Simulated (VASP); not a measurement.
## VASP inputs for BaF2 (strained fluorite)

INCAR

```
LCHARG = .FALSE.
GGA = PE
IBRION = -1
LREAL = .FALSE.
ENCUT = 520
PREC = Accurate
SIGMA = 0.02
LASPH = .TRUE.
NBANDS = 19
ISMEAR = -1
EDIFF = 1E-7
NSW = 0
ISIF = 2
NELM = 120
LWAVE = .FALSE.
```

KPOINTS

```
KPOINTS created by Atomic Simulation Environment
0
Gamma
8 8 8
0 0 0
```

KPOINTS_OPT

```
special points
7
Reciprocal
0.0000000000 0.0000000000 0.0000000000 1
0.5000000000 0.0000000000 0.5000000000 1
0.6250000000 0.2500000000 0.6250000000 1
0.3750000000 0.3750000000 0.7500000000 1
0.5000000000 0.5000000000 0.5000000000 1
0.5000000000 0.2500000000 0.7500000000 1
0.0000000000 0.2447920000 -0.2447920000 1
```

POSCAR

```
Ba F
 1.0000000000000000
     0.0000000000000000    2.9732772209000000    2.9732772209000000
     2.9732772209000000    0.0000000000000000    2.9732772209000000
     2.9732772209000000    2.9732772209000000    0.0000000000000000
 Ba  F
   1   2
Cartesian
  0.0000000000000000  0.0000000000000000  0.0000000000000000
  1.4866386104500000  1.4866386104500000  1.4866386104500000
  4.4599158313500000  4.4599158313500000  4.4599158313500000
```

VASP ran with the recommended PBE PAW datasets (24 valence electrons in the cell).

Task: Estimate the main results of this run.

Result: gap between bands v and c 7.29 eV; least direct gap 7.47 eV; pressure 13.2 GPa.

Band v is the last that the valence electrons fill when counted band by band, and c is the next. Levels in eV from the top of v:

```json
{"point": "Γ", "v−1": "-0.18", "v": "-0.18", "c": "7.29", "c+1": "9.59"}
{"point": "X", "v−1": "-0.24", "v": "-0.24", "c": "7.42", "c+1": "9.61"}
{"point": "K", "v−1": "-0.31", "v": "-0.28", "c": "7.72", "c+1": "10.05"}
{"point": "L", "v−1": "-0.18", "v": "-0.18", "c": "9.63", "c+1": "9.63"}
{"point": "W", "v−1": "-0.42", "v": "-0.36", "c": "7.74", "c+1": "10.35"}
```

Run time: the PBE single point behind this (3 atoms in its input) took 20 s on one MPI rank of Intel Xeon Platinum 8488C. Launch command: `mpirun -np 1 vasp_std`. The host was shared with other jobs.
